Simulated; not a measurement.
**BaSi3Pt: reading a single point**

```xyz
5
Lattice="0.0000 4.4354 0.0000 4.4354 0.0000 0.0000 2.2177 2.2177 -4.9733" Properties=species:S:1:pos:R:3 pbc="T T T"
Ba    0.0000    0.0000    0.0000
Pt    4.4354    4.4354   -3.5022
Si    2.2177    2.2177   -0.9907
Si    2.2177    4.4354   -2.4499
Si    4.4354    2.2177   -2.4499
```

Level: PBE, no spin polarisation; 420 eV; 8×8×8 Γ-centred mesh; gaussian occupations (width 0.0606 eV); the program, fixed geometry.

(1) What happens at the Fermi level?

(2) What is the formation energy?

(3) Is the cell too large or too small?

(4) Where is the largest force?

(5) Give the Bader charges.

Origin: a known structure type with other elements, at an estimated volume, so it need not be a known compound.

## Answers

(1) It is a metal, with about 1.7 states/eV a cell as the mean within 0.25 eV of the Fermi level, mostly Si p (63 %) and Pt d (12 %).

(2) -0.61 eV an atom against the elements' usual phases (free molecules for gases, crystals otherwise, with no correction for O₂ or N₂), so it is bound against them; other compounds may still compete. Relaxing would lower it.

(3) The pressure is 1.9 GPa (compression positive), so with the atoms held at these fractions the cell would first expand. The principal stresses 1.4, 1.4, 2.9 GPa differ, so its shape would change too.

(4) The largest is on Si3: 0.67 eV/Å, components (0.00, 0.00, -0.67). It makes 180° with the line to a nearest neighbour, Pt2 at 2.46 Å, pointing away from it.

(5) Bader charges in e: Ba +1.16, Si -0.15 to +0.26, Pt -1.53. In the mean Ba gives up most and Pt takes most.

The run behind this (5 atoms in its input) needed 92 s of wall time on one thread (processor not recorded). The program was a development build.
